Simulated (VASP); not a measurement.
Input of a VASP 6.6.1 run:

The input INCAR:

```
SYSTEM = H
  PREC = Accurate
  ENCUT = 450
  EDIFF = 1E-7
  ISMEAR = 0
  SIGMA = 0.02
  LREAL = .FALSE.
  LASPH = .TRUE.
  NELM = 100
  ALGO = Normal
  ISIF = 2
  LWAVE = .FALSE.
  LCHARG = .FALSE.
  METAGGA = R2SCAN
  LMIXTAU = .TRUE.
  NBANDS = 8
```

File KPOINTS:

```
regular mesh
0
G
  1 1 1
  0 0 0
```

Contents of POSCAR:

```
H
1.0
   10.0000000000      0.0000000000      0.0000000000
    0.0000000000     10.0000000000      0.0000000000
    0.0000000000      0.0000000000     10.0000000000
H
2
Direct
    0.5000000000      0.5000000000      0.4530000000
    0.5000000000      0.5000000000      0.5470000000
```

Potentials or basis: VASP PAW PBE potentials, release 64 (H).

Run with:

```bash
$ cat potpaw_PBE.64/H/POTCAR > POTCAR
$ mpirun -np 1 vasp_std > vasp.out
```

Q: Estimate the largest force.

A: 4.025 eV/Å.

Q: What does it give for the gap between the frontier levels?

A: 10.16 eV.

Forces in eV/Å, atoms in the order of the input:
```
H    0.000  0.000  4.025
H    0.000  0.000 -4.025
```

Caveat: the PAW data sets were made with another functional, which shifts forces and pressure a little. r2SCAN opens gaps a little over a GGA but as a rule still falls short of measured ones.

Cost: the r2SCAN single point behind this (2 atoms in its input) needed 9.2 min of wall time on one MPI rank of Intel Xeon Platinum 8175M (Skylake/Cascade Lake). The host was shared with other jobs.
